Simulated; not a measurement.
## NiGe₂O₃, before and after

Recipe of this trial structure of NiGe₂O₃: species swapped into a database cell of TeMo2S3 (P3m1, No. 156), with Ni on the Te sites, Ge on the Mo sites and O on the S sites. The dimensions are guesses.

start.xyz

```xyz
6
Lattice="2.6630 0.0000 0.0000 -1.3315 2.3063 0.0000 0.0000 0.0000 11.1131" Properties=species:S:1:pos:R:3 pbc="T T T"
Ni    0.0000    1.5375    1.3229
Ge    0.0000    1.5375    8.3219
Ge    1.3315    0.7688    2.9123
O     1.3315    0.7688    9.5715
O     1.3315    0.7688    7.0707
O     0.0000    1.5375    4.1398
```

All numbers below come from DFT PBE, scalar-relativistic, plane waves, PAW. Cutoff 420 eV, Gaussian smearing, Γ-centred meshes. Cell and atoms relax first on a coarse mesh, the cell is then made exact in the group found at 0.06 to 0.08 Å, and last on a converged mesh; the steps can't lower the symmetry of their start. Collinear spin, starting moments Ni 2.0 μB.

end.xyz

```xyz
6
Lattice="2.8728 0.0000 0.0000 -1.4364 2.4879 0.0000 0.0000 0.0000 10.7852" Properties=species:S:1:pos:R:3 pbc="T T T"
Ni    0.0000    1.6586    0.8688
Ge    0.0000    1.6586    8.3450
Ge    1.4364    0.8293    2.6125
O     1.4364    0.8293    9.5975
O     1.4364    0.8293    7.2475
O     0.0000    1.6586    3.6842
```

The symmetry stays P3m1 (No. 156). The volume per atom grows by 12.9 %, from 11.4 to 12.8 Å³. The shortest distance stays 1.97 Å (Ge–O). The ratio c/a of the conventional cell changes by a factor of 0.90.

```
Volume per atom                            : 12.8 Å³
Density                                    : 5.4 g/cm³
Formation energy                           : −0.65 eV/atom
Gap on the 12×12×4 mesh of the 6-atom cell : 0 eV (a metal)
Net moment per atom                        : 0.00 μB
Moment by site                             : all under 0.1 μB
```

Formation energies are uncorrected and refer to the elements' standard structures at the same level (O₂ as a molecule).

The last run used collinear spin and Gaussian smearing of 0.10 eV. Weakly bound directions are ill-defined at this level, which has no dispersion term. In such compounds of Ni a zero gap at this level may well be an artefact, since no Hubbard U is applied. A structure relaxed within its symmetry needn't be a true minimum. Another cell of the same search, in Cm, lies 0.30 eV/atom lower, so this cell isn't the stable form at this level. Site moments count only spheres around the atoms; the net moment includes the space between them.

Cost: 3 of the runs behind this (PBE cell relaxation; inputs of 6 atoms) took 40 s to 8.8 min of wall time each, on one thread of Intel Xeon 6975P-C (Granite Rapids). Launch command: `dft run input.yaml --threads 1 --pin off --max-ram 2560MiB --backend cpu --events-out ev --progress --plain --runs-dir out`. The hosts were shared, so the times are rough. The program was a development build.
